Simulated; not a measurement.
An ordered 4-atom cell of Li2ICl on the rocksalt lattice (P4/mmm), relaxed with r2SCAN: 4 runs in a plane-wave code, each a calculation of independent-particle optics. It is tetragonal, P4/mmm (No. 123); conventional cell a = 4.019 Å, c = 5.575 Å, 22.52 Å³ an atom. Around Cl lie 6 Li at 2.79–2.84 Å; around Li lie 2 Cl at 2.79 Å and 4 I at 2.84 Å; around I lie 6 Li at 2.79–2.84 Å; around Li lie 2 I at 2.79 Å and 4 Cl at 2.84 Å. These are computed values for a spin-unpolarised cell that may be hypothetical; none is a measurement.

```xyz
4
Lattice="4.0195 0.0000 0.0000 0.0000 4.0195 0.0000 0.0000 0.0000 5.5745" Properties=species:S:1:pos:R:3 pbc="T T T"
Cl    0.0000    0.0000    0.0000
Li    0.0000    0.0000    2.7873
I     2.0097    2.0097    2.7873
Li    2.0097    2.0097    0.0000
```

On meshes this coarse, single peaks can be features of the mesh. No local fields, no excitons; the zone sum runs over the cells of the mesh, and ε∞ includes the bands left out of the spectrum. Up to four peaks are listed, those above 15 % of the tallest and inside the complete range; the four can differ from row to row. Rows marked drawn have settings drawn at random (some not listed).

| functional | k mesh | broadening (eV) | scissors (eV) | range (eV) | settings | direct gap on the mesh before scissors (eV) | ε∞ xx | ε∞ yy | ε∞ zz | complete up to (eV) | tallest peaks of mean ε₂ (eV) |
| --- | --- | --- | --- | --- | --- | --- | --- | --- | --- | --- | --- |
| PBE | 6×6×4 | 0.1 | 0.00 | 0–19 | chosen | 4.64 | 3.93 | 3.93 | 3.82 | 19.0 | 6.10 7.25 7.50 8.20 |
| r2SCAN | 6×6×4 | 0.1 | 0.00 | 0–19 | chosen | 5.29 | 3.56 | 3.56 | 3.47 | 19.0 | 7.30 7.60 8.25 8.90 |
| PBE | 6×6×4 | 0.1 | 1.00 (to HSE06) | 0–19 | chosen | 4.64 | 3.60 | 3.60 | 3.51 | 19.0 | 7.10 8.25 8.50 9.20 |
| LDA | 4×4×2 | 0.05 | 0.30 | 0–15 | drawn | 4.38 | 3.96 | 3.96 | 3.86 | 15.0 | 6.20 7.35 7.55 8.35 |

No spin-orbit coupling is included; it can move band edges with weight on the heavy atoms by tenths of an eV.

Run times: 4 timed runs behind this (inputs of 4 atoms) needed 4.9 to 22 s of wall time each, on 4 threads of Arm Neoverse V2. Launch command: `dft run input.yaml --threads 4 --pin off --max-ram 3686MiB --backend cpu --events-out ev --progress --plain --runs-dir out`. The hosts were shared, and the program was a development build.
